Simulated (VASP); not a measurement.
SiC, 2 atoms in the cell. The cell holds a slab with vacuum, 2 atoms: a = 3.123 Å, b = 3.123 Å, c = 28.000 Å, α = 90.00°, β = 90.00°, γ = 120.00°. The cell was built by a generator and needn't be a form met in nature.

```yaml
Program: VASP 6.6.1
Task: single point
Functional: r2SCAN
Potentials_or_basis: VASP PAW PBE potentials, release 64 (C, Si)
Cutoff: 520 eV
k_mesh: 9 × 9 × 1
Occupations: gaussian, width 0.02 eV
Spin: no spin polarisation
Dipole_correction: yes
Further_INCAR_settings: ALGO = Normal; EDIFF = 1e-06; NBANDS = 11
```

Potentials or basis: VASP PAW PBE potentials, release 64 (C, Si).

The run is started by

```bash
$ cat potpaw_PBE.64/C/POTCAR potpaw_PBE.64/Si/POTCAR > POTCAR
$ cp INCAR.step1 INCAR
$ mpirun -np 1 vasp_std > vasp.out
$ cp INCAR.step2 INCAR
$ mpirun -np 1 vasp_std > vasp.out
```

Hardware: 1 thread of Intel(R) Xeon(R) 6975P-C (Granite Rapids), with other jobs on the host.

**Question.** How long does it take, and how much memory?

**Answer.** It took 84 s on 1 thread of Intel(R) Xeon(R) 6975P-C (Granite Rapids), on a shared host, peak memory 0.37 GiB. Counts: scf iterations 15, k points 12.
